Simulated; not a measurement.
PaAs₂ (UAs2-type structure)

**The experiment.** The Crystallography Open Database holds a cell as deposited of tetragonal PaAs2 (space group P4/nmm), temperature not stated (1978): a, c = 3.968, 8.127 Å, 21.33 Å³/atom.

Method: PBE, scalar-relativistic; collinear spin; PAW, 420 eV, 8×8×4 k-mesh, Gaussian smearing of 0.05 eV. The datasets are the program's generated set soft_2.

```
Pa As
1.0
     4.01903    0.00000    0.00000
     0.00000    4.01903    0.00000
     0.00000    0.00000    8.14205
Pa As
2 4
Direct
  0.50000 0.00000 0.28037
  0.00000 0.50000 0.71963
  0.50000 0.00000 0.64137
  0.00000 0.50000 0.35863
  0.00000 0.00000 0.00000
  0.50000 0.50000 0.00000
```

The start was a prototype's sites filled with these elements; the Crystallography Open Database holds the compound in this structure.

Magnetic state: non-magnetic, site spin moments none.

The geometry was relaxed with PBE and stays fixed; the gap of the first row includes a band path, the others are on their meshes. A negative pressure means that the level wants a smaller cell.

```
level  k-mesh  gap (eV)  P (GPa)  f electrons (Löwdin)  rough cost (core-min)
  PBE   8×8×4     metal      0.0                  1.76                      –
```

Q: And under r²SCAN (8×8×4, 500 eV): gap, pressure?

A: Gap zero (metallic), pressure -0.5 GPa; cost roughly 4 core-minutes.

Q: Give the gap and the pressure for PBE with spin–orbit coupling, moments started along [001] (8×8×4).

A: Gap zero (metallic), pressure 0.1 GPa; cost of the order of 16 core-minutes.

Q: What do the gap and the pressure become under PBEsol (8×8×4)?

A: Gap zero (metallic), pressure -4.4 GPa.

Q: Give the gap and the pressure for LDA (8×8×4).

A: Gap zero (metallic), pressure -6.3 GPa.

**Reading the ladder.**

To first order a pressure P at this geometry moves the equilibrium volume by ΔV/V ≈ P/B0, with B0 = 107 GPa from PBE's equation of state: r²SCAN −0.49/106.6 = −0.5 %, about 21.8 Å³/atom; PBEsol −4.38/106.6 = −4.1 %, about 21.0 Å³/atom; LDA −6.29/106.6 = −5.9 %, about 20.6 Å³/atom (from 21.92). These are estimates, not relaxations.

The database's cell has 21.33 Å³/atom; among these estimates PBEsol comes closest.

The pressures rise from LDA over PBEsol to PBE. The gradient terms favour an uneven density and so weaken the binding; PBEsol's are smaller than PBE's, and LDA has none.

**Against experiment.** PBE gives 4.019, 8.142 Å and 21.92 Å³/atom, +2.8 % in volume (+0.9 % in length) from the database's cell. The axes miss by +1.3 %, +0.2 %. PBE usually overestimates volumes by a few per cent. Spin–orbit coupling, left out, also moves the volume of such heavy elements' compounds.

Pressures are a third of the stress tensor's trace; costs are rough, on shared cores (Arm Neoverse V2).
